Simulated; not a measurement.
ThPb3 (AuCu3-type structure)

Level of theory: DFT, HSE06, scalar-relativistic, no spin polarisation; plane waves to 420 eV with PAW datasets, Γ-centred 4×4×4 mesh, 0.05 eV Gaussian smearing; PAW files: the program's generated set soft_2.

```cif
data_structure
_symmetry_space_group_name_H-M 'P 1'
_symmetry_Int_Tables_number 1
_cell_length_a 4.8959
_cell_length_b 4.8959
_cell_length_c 4.8959
_cell_angle_alpha 90.000
_cell_angle_beta 90.000
_cell_angle_gamma 90.000
_cell_volume 117.35
loop_
_atom_site_label
_atom_site_type_symbol
_atom_site_fract_x
_atom_site_fract_y
_atom_site_fract_z
_atom_site_occupancy
Th1 Th 0.00000 0.00000 0.00000 1
Pb1 Pb 0.00000 0.50000 0.50000 1
Pb2 Pb 0.50000 0.50000 0.00000 1
Pb3 Pb 0.50000 0.00000 0.50000 1
```

The start was a prototype's sites filled with these elements; the Crystallography Open Database holds the compound in this structure.

The volume is at zero pressure for this level.

Path: Γ–X–M–Γ–R–X | R–M, with Γ = (0.000, 0.000, 0.000), X = (0.000, 0.500, 0.000), M = (0.500, 0.500, 0.000), R = (0.500, 0.500, 0.500) in reciprocal vectors of the calculation's cell.

Bands as a text map, energy in eV from the Fermi level (dashes), each leg drawn with the same width:
```
  2.79 |  **********  ************
  2.57 |******* ****** **** ******
  2.36 |     * *   * * * **       
  2.14 |**   **  **** * **** ***  
  1.93 | *   *  * **  **   *  * **
  1.71 |  *    *   * * * *        
  1.50 |*****    ** * * *   **  * 
  1.29 |      *           *    *  
  1.07 |                  *       
  0.86 |    **   *   *      *     
  0.64 |*    ***    *           * 
  0.43 |       *           *      
  0.21 | *      ** *             *
  0.00 |---------**---*---*-------
 -0.21 | ****     **        *     
 -0.43 |       *                  
 -0.64 |    **        *     *     
 -0.86 |           *              
 -1.07 |      * * *  *           *
 -1.29 |  ** ***                  
 -1.50 |                  *       
 -1.71 |       * *                
 -1.93 |      * *  * *     *     *
 -2.14 |  **   *                * 
 -2.36 |    *    *    *    **     
 -2.57 | *   **   *        *   *  
 -2.79 |***  *    ***    *        
 -3.00 |   ***         * ** * *   
        Γ   X   M   Γ   R   XR   M
```

Q: By these bands, is it a metal or an insulator, and if it has a gap, where are the band edges on this path?

A: A metal: bands cross the Fermi level.

Spin–orbit coupling, which matters for such heavy elements, is left out. For a metal under a hybrid functional this mesh is coarse.

The HSE06 single point behind this (4 atoms in its input) took 3.3 min (wall time) on 4 threads of Arm Neoverse V1, with a peak memory of 1.8 GiB. Command: `dft run input.yaml --threads 4 --pin off --max-ram 8192MiB --backend cpu --events-out ev --progress --plain --runs-dir out`. The host was shared, and the program was a development build.
